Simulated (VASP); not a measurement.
Crystal: AlInSb2.

```
In Al Sb
1.0
     3.20457    6.40913    3.20457
    -3.20457   -3.20457    6.40913
     6.40913   -6.40913    0.00000
In Al Sb
4 4 8
Direct
  0.00000 0.00000 0.50000
  0.50000 0.25000 0.87500
  0.00000 0.00000 0.00000
  0.50000 0.25000 0.37500
  0.00000 0.50000 0.75000
  0.00000 0.50000 0.25000
  0.50000 0.75000 0.62500
  0.50000 0.75000 0.12500
  0.37500 0.06250 0.59375
  0.37500 0.56250 0.84375
  0.87500 0.31250 0.96875
  0.37500 0.06250 0.09375
  0.37500 0.56250 0.34375
  0.87500 0.31250 0.46875
  0.87500 0.81250 0.71875
  0.87500 0.81250 0.21875
```

The cell comes from a database or a generator and needn't be the stable form of this composition.

* Program: VASP 6.6.1
* Task: relaxation of cell and atoms
* Functional: LDA
* Potentials or basis: VASP PAW LDA potentials, release 64 (In_d, Al, Sb)
* Cutoff: 300 eV
* k mesh: 3 × 3 × 2
* Occupations: gaussian, width 0.02 eV
* Spin: no spin polarisation

At the start: pressure -2.5 GPa; volume 32.91 Å³/atom.

Problem. Where does the relaxation end?

Solution. Over 17 steps the energy falls by 42.3 meV/atom and the volume is 30.89 Å³/atom (-6.1 %); space group Cm (No. 8, to 0.05 Å).

The path:
```csv
step,energy change (eV),largest force (eV/Å),pressure (GPa),volume (Å³)
1,0.0000,0.8509,-2.52,526.54
2,-0.4431,0.7072,0.92,488.10
3,-0.4433,0.7095,0.85,488.64
4,-0.6059,0.3160,0.46,490.72
5,-0.6501,0.3012,0.19,492.54
6,-0.6666,0.1266,-0.16,495.68
7,-0.6674,0.1092,-0.25,496.51
8,-0.6733,0.0542,0.04,493.61
9,-0.6733,0.0525,0.03,493.81
10,-0.6742,0.0355,0.01,493.93
11,-0.6749,0.0458,-0.02,494.14
12,-0.6756,0.0274,0.01,493.79
13,-0.6757,0.0311,0.03,493.62
14,-0.6762,0.0236,0.02,493.79
15,-0.6763,0.0220,0.01,493.93
16,-0.6765,0.0106,-0.01,494.06
17,-0.6765,0.0058,-0.02,494.18
```

Final structure:
```xyz
16
Lattice="3.1264 6.2875 3.1179 -3.1353 -3.1363 6.2297 6.3188 -6.3206 0.0001" Properties=species:S:1:pos:R:3 pbc="T T T"
In    3.1468   -0.0112    9.3112
In    6.3098   -3.1686    3.1566
In    6.3062   -3.1715    9.3113
In    3.1504   -0.0083    3.1565
Al    3.1755   -6.3053    3.1434
Al    0.0162   -3.1450    3.1434
Al    3.1590   -3.1611    6.1874
Al   -0.0004   -0.0008    6.1873
Sb    4.7886   -1.5305    1.5140
Sb    4.6778   -4.8028    4.7277
Sb    7.8976   -1.5824    4.8097
Sb    1.6292    1.6298    1.5139
Sb    1.5184   -1.6425    4.7277
Sb    4.7382    1.5779    4.8096
Sb    4.7115   -1.6069    7.6572
Sb    1.5522    1.5534    7.6572
```

Time and hardware: the LDA cell relaxation behind this (16 atoms in its input) took 4.6 min of wall time on 8 MPI ranks of Intel Xeon Platinum 8488C (Sapphire Rapids). The command was `mpirun -np 8 vasp_std > vasp.out`. The host was shared with other jobs, which can slow a run.
